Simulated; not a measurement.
## In started on a Cd site and a Te vacancy, 7.07 Å apart on the ideal sites in zincblende CdTe, 63 atoms, charge +1

All numbers come from an electronic-structure code (PAW, plane waves, no spin–orbit coupling) at the single k point (¼, ¼, ¼) without its symmetry partners. The atoms were relaxed with PBEsol in a fixed cell; other functionals are single points on those atoms unless said otherwise. The valence top and gap of the host come from its small cell on a dense mesh, with the band extrema sought between the mesh points, lined up by the mean potential, PBEsol gap 0.65 eV, r²SCAN gap 1.27 eV. The charge correction uses an assumed dielectric constant of 10.2.

Cell: a = 12.979 Å, b = 12.979 Å, c = 12.979 Å, α = 90.00°, β = 90.00°, γ = 90.00°.

Nearest atoms after relaxation, from the placed atom (for vacancies from the middle of the vacant sites): Te at 2.83 Å, Te at 2.83 Å, Te at 2.83 Å, Te at 2.83 Å.

Chemical potentials μ are those of reference phases of the elements at zero temperature by the same functional (the usual solids, diamond for C, grey Sn, and the molecules H2, N2, O2, F2, Cl2, Br2 and S8).

| functional | E(defect) − E(host) − Σ nμ + q·E_VBM (eV) | monopole (eV) | alignment (eV) | formation energy at E_F = VBM (eV) | moment (μB) | wall time, shared host |
| --- | --- | --- | --- | --- | --- | --- |
| PBEsol | 2.39 | 0.15 | -0.15 | 2.39 | 0 (no spin) | 66 s on NVIDIA H100 (relaxation) |

Problem. Estimate the formation energy and moment that r²SCAN gives on these atoms.

Solution. 2.28 eV at E_F = VBM (2.28 eV before the monopole term 0.15 eV and the alignment -0.15 eV), moment 0 (no spin).

Problem. How does the monopole term follow by hand for this cubic cell?

Solution. q²·α·e²/(4πε₀)/(2εL) with the Madelung constant α = 2.837 and e²/4πε₀ = 14.40 eV·Å: 1 × 2.837 × 14.40 / (2 × 10.2 × 12.979) = 0.15 eV.

r²SCAN one-electron levels near the gap (the ten most localised at most), from the host's valence top, not corrected for the charge's images:

| level (eV) | spin | filling | atoms sharing it | element of the atom with most weight |
| --- | --- | --- | --- | --- |
| -0.25 | both | 2.00 | 40.1 | spread |
| -0.23 | both | 2.00 | 39.3 | spread |

All elements are taken at their own reference at once; growth conditions shift these energies, within the limits that competing phases set.

One k point and a cell of this size can leave errors of several tenths of an eV in such numbers.
